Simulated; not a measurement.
Method: DFT PBE, scalar-relativistic, plane waves, PAW. Settings: cutoff 420 eV, Γ-centred meshes spaced at most about 0.3 Å⁻¹, and about 0.25 Å⁻¹ or finer for metals (2π included), Gaussian smearing. No spin polarisation.

Each guess is relaxed in cell and atoms at zero pressure, on a coarse mesh first where it starts far from rest and then on a converged one. The steps can't lower the symmetry of the start, but it can rise. Energies are static (0 K, no zero-point motion).

Two unrelaxed guesses for Ta2Si2O:

A.

```cif
data_structure
_symmetry_space_group_name_H-M 'P4mm'
_symmetry_Int_Tables_number 99
_cell_length_a 4.0513
_cell_length_b 4.0513
_cell_length_c 4.9811
_cell_angle_alpha 90.000
_cell_angle_beta 90.000
_cell_angle_gamma 90.000
_cell_volume 81.75
loop_
_atom_site_label
_atom_site_type_symbol
_atom_site_symmetry_multiplicity
_atom_site_Wyckoff_symbol
_atom_site_fract_x
_atom_site_fract_y
_atom_site_fract_z
_atom_site_occupancy
Ta1 Ta 1 a 0.00000 0.00000 0.41710 1
Ta2 Ta 1 b 0.50000 0.50000 0.89016 1
Si1 Si 2 c 0.50000 0.00000 0.73007 1
O1 O 1 b 0.50000 0.50000 0.37839 1
```

B.

```cif
data_structure
_symmetry_space_group_name_H-M 'I4/mmm'
_symmetry_Int_Tables_number 139
_cell_length_a 3.8338
_cell_length_b 3.8338
_cell_length_c 9.5374
_cell_angle_alpha 90.000
_cell_angle_beta 90.000
_cell_angle_gamma 90.000
_cell_volume 140.18
loop_
_atom_site_label
_atom_site_type_symbol
_atom_site_symmetry_multiplicity
_atom_site_Wyckoff_symbol
_atom_site_fract_x
_atom_site_fract_y
_atom_site_fract_z
_atom_site_occupancy
Ta1 Ta 4 e 0.00000 0.00000 0.37800 1
Si1 Si 4 d 0.00000 0.50000 0.25000 1
O1 O 2 a 0.00000 0.00000 0.00000 1
```

Question: Do they relax into the same structure? If not, which is lower?

Answer: No. A ends lower, by 0.44 eV/atom. A: P4mm at 16.4 Å³/atom → P4mm at 14.5 Å³/atom; B: I4/mmm at 14.0 Å³/atom → I4/mmm at 14.8 Å³/atom. Counting Si or Ta atoms around O (for each partner element, those within 1.25 times its shortest distance or 1.15 times the sum of covalent radii, where it is the nearest in units of that sum or under 1.3; a plus sign parts groups by distance over the sum of covalent radii), the end of A has O 1+4 and the end of B has O 8. The end of A and the end of B both hold Si–Si nets. End of A. Conventional cell: a = 3.328 Å, c = 6.525 Å. Ta on its first site is surrounded by 4 O at 2.38 Å and 4 Si at 2.71 Å; Si is surrounded by 4 Si at 2.35 Å, 4 Ta at 2.61–2.71 Å and 2 O at 2.99 Å; O has 1 Ta at 2.03 Å, 4 Ta at 2.38 Å and 4 Si at 2.99 Å; 1 more site not described. End of B. Conventional cell: a = 3.282 Å, c = 13.703 Å. Ta is surrounded by 4 Si at 2.59 Å, 4 O at 2.72 Å, 1 Ta at 2.85 Å and 4 Ta at 3.28 Å; Si is surrounded by 4 Si at 2.32 Å and 4 Ta at 2.59 Å; around O lie 8 Ta at 2.72 Å.

Ends held by symmetry can be saddle points. Spin–orbit coupling, which can matter for Ta, is left out.
